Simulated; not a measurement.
## Structures of NaBe3: which is lowest?

Plane-wave DFT with scalar-relativistic PAW potentials, cutoff 420 eV, Γ-centred meshes chosen by cell and gap, Gaussian smearing with energies taken to zero width. Every cell was relaxed (cell and atoms) in a run of its own, within the symmetry of its start. Functional: PBE.

Relaxed structures (starts from databases or built by putting these elements on another compound's sites):
A. Cmmm, 8 atoms in the computed cell, a = 3.697 Å, b = 6.426 Å, c = 5.242 Å; sites (symmetry × multiplicity) Na mmm × 2, Be m2m × 4 + mmm × 2; start: built
B. Fm-3m, 4 atoms in the computed cell, a = 5.760 Å; sites (symmetry × multiplicity) Na m-3m × 4, Be -43m × 8 + m-3m × 4; start: built
C. R-3m, 4 atoms in the computed cell, a = 3.695 Å, c = 15.483 Å; sites (symmetry × multiplicity) Na -3m × 3, Be -3m × 3 + 3m × 6; start: built

Question: Rank them by energy. Could pressure change the order?

Answer:
| structure | group | E − E(lowest) (meV/atom) | V (Å³/atom) | gap on mesh (eV) |
| --- | --- | --- | --- | --- |
| C | R-3m | 0.0 | 15.26 | 0.00 |
| A | Cmmm | 13.7 | 15.57 | 0.00 |
| B | Fm-3m | 503 | 11.94 | 0.00 |

C is lowest, 14 meV/atom under A. B is denser by 3.32 Å³/atom, so pressure favours it: ΔE/ΔV, with ΔE in eV and 1 eV/Å³ = 160.2 GPa, gives about 24 GPa for equal enthalpy if both cells were rigid; at such pressures compression changes ΔV much, so this is a scale only. Other structures may lie lower than all of these, and vibrations aren't counted.

Run times: 4 timed runs behind this (PBE cell relaxation; inputs of 4 to 8 atoms) needed 11 s to 4.7 min of wall time each, on one thread of Arm Neoverse N1 or Arm Neoverse V2. Launch command: `dft run input.yaml --threads 1 --pin off --max-ram 2560MiB --backend cpu --events-out ev --progress --plain --runs-dir out`. The hosts were shared, and the program was a development build.
